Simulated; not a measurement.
# YP: a single-point run

Wanted: a converged single-point run for YP, and a check of what comes out. The structure is shown as the input types it.

Program: an electronic-structure code. Level of theory: density functional or hybrid calculation with the settings of its input, plane waves (as first typed). These are calculated values, not measurements.

2 further runs of the same task are left out: 2 that didn't finish.

### Step 1. The system as given

Symmetry: Fm-3m, No. 225, cubic system. The conventional cell has a = 5.684 Å, b = 5.684 Å, c = 5.684 Å, α = 90.00°, β = 90.00°, γ = 90.00°. Y (site symmetry m-3m) has 6 P at 2.84 Å as nearest neighbours. Around P (site symmetry m-3m) lie 6 Y at 2.84 Å.

As a file:

```cif
data_structure
_symmetry_space_group_name_H-M 'Fm-3m'
_symmetry_Int_Tables_number 225
_cell_length_a 5.6839
_cell_length_b 5.6839
_cell_length_c 5.6839
_cell_angle_alpha 90.000
_cell_angle_beta 90.000
_cell_angle_gamma 90.000
_cell_volume 183.63
loop_
_atom_site_label
_atom_site_type_symbol
_atom_site_symmetry_multiplicity
_atom_site_Wyckoff_symbol
_atom_site_fract_x
_atom_site_fract_y
_atom_site_fract_z
_atom_site_occupancy
Y1 Y 4 a 0.00000 0.00000 0.00000 1
P1 P 4 b 0.50000 0.00000 0.00000 1
```

### Step 2. Input and run

input.yaml

```yaml
crystal:
  lattice:
    - [0.0, 2.8419402559, 2.8419402559]
    - [2.8419402559, 0.0, 2.8419402559]
    - [2.8419402559, 2.8419402559, 0.0]
  atoms:
    - { symbol: "Y", position: [0.0, 0.0, 0.0] }
    - { symbol: P, position: [0.5, 0.5, 0.5] }
kpoints:
  mp_grid: { grid: [6, 6, 6] }
hamiltonian:
  xc: pbe
scf:
  occupations: { method: cold, width: 1.5 }
  n_extra_bands: 4
output:
  forces: true
  stress: true
  eigenvalues: true
```

On the command line:

```
$ dft run input.yaml --threads 4 --pin off --max-ram 3686MiB --backend cpu --events-out ev --progress --plain --runs-dir out
```

Q: Will this input give a usable result? If not, why, and what should change?

This run ends as converged. That alone doesn't make the input a sound one.

Look at the input: scf.occupations.method is cold; scf.occupations.width is 1.5. The width is far wider than usual, so occupations near the Fermi level are blurred and the entropy term grows.

The test: set scf.occupations.method to fermi_dirac and scf.occupations.width to 0.02.

Run times: of two timed runs behind this (inputs of 2 atoms), the shorter took 0.32 s of wall time and the longer 0.35 s, on 4 threads (processor not recorded). For example: PBE single point, 0.35 s. The program was a development build.
